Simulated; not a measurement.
Method: DFT PBE, scalar-relativistic, plane waves, PAW. All cells share a 420 eV cutoff and Γ-centred k meshes spaced at most about 0.3 Å⁻¹ (about 0.25 or finer for metals, 2π included). No spin polarisation.

These are static total energies at zero pressure.

Question: Order these relaxed structures of Hg3P2 by energy, lowest first, with the energy over the lowest of them.
A.

Space group Pm-3m (No. 221). a = 5.068 Å, b = 5.068 Å, c = 5.068 Å, α = 90.00°, β = 90.00°, γ = 90.00°
```csv
atom,site,symmetry,x,y,z
Hg,3c,4/mm.m,0.0000,0.5000,0.5000
P,1a,m-3m,0.0000,0.0000,0.0000
P,1b,m-3m,0.5000,0.5000,0.5000
```

B.

Space group P4/mmm (No. 123). a = 3.864 Å, b = 3.864 Å, c = 9.179 Å, α = 90.00°, β = 90.00°, γ = 90.00°
```csv
atom,site,symmetry,x,y,z
Hg,2g,4mm,0.0000,0.0000,0.1639
Hg,1d,4/mmm,0.5000,0.5000,0.5000
P,2h,4mm,0.5000,0.5000,0.1206
```

C.

Space group P6/mmm (No. 191). a = 8.216 Å, b = 8.216 Å, c = 5.823 Å, α = 90.00°, β = 90.00°, γ = 120.00°
```csv
atom,site,symmetry,x,y,z
Hg,3f,mmm,0.5000,0.0000,0.0000
P,2c,-6m2,0.3333,0.6667,0.0000
```

D.

Space group Pmmm (No. 47). a = 4.369 Å, b = 5.599 Å, c = 6.347 Å, α = 90.00°, β = 90.00°, γ = 90.00°
```csv
atom,site,symmetry,x,y,z
Hg,1c,mmm,0.0000,0.0000,0.5000
Hg,1e,mmm,0.0000,0.5000,0.0000
Hg,1a,mmm,0.0000,0.0000,0.0000
P,1h,mmm,0.5000,0.5000,0.5000
P,1g,mmm,0.0000,0.5000,0.5000
```

Answer: B (0 meV/atom), C (152 meV/atom), D (183 meV/atom), A (460 meV/atom). Counting P atoms around Hg (those within 1.25 times the shortest such distance or 1.15 times the sum of covalent radii; a plus sign parts nearer from farther groups; the shortest distance is added where it exceeds 1.18 times the sum of covalent radii; a slash parts the counts of unlike sites): B has Hg 2 from 3.5 Å/4; C has Hg 2; D has Hg 2/2+4 from 3.2 Å/4+8 from 4.2 Å; A has Hg 2. B holds P–P pairs (shortest 2.21 Å); D holds P–P chains (shortest 2.18 Å) (bonds between like non-metal atoms; other contacts aren't counted). All come from invented guesses. The lowest form computed isn't among them: it has space group R-3m (No. 166), 32.7 Å³/atom and lies 144 meV/atom below the best shown. Even the lowest of the cells shown lies +0.22 eV/atom against the elements.

No dispersion correction is applied, so the spacing and binding between layers, chains or molecules are poorly described (P4/mmm, P6/mmm), and this can change margins and order among such cells. Spin–orbit coupling, which can matter for Hg, is left out. Cells relaxed within their symmetry can be saddle points. Some structure types and database cells were kept out of the candidates from the start, so a known form may be missing.
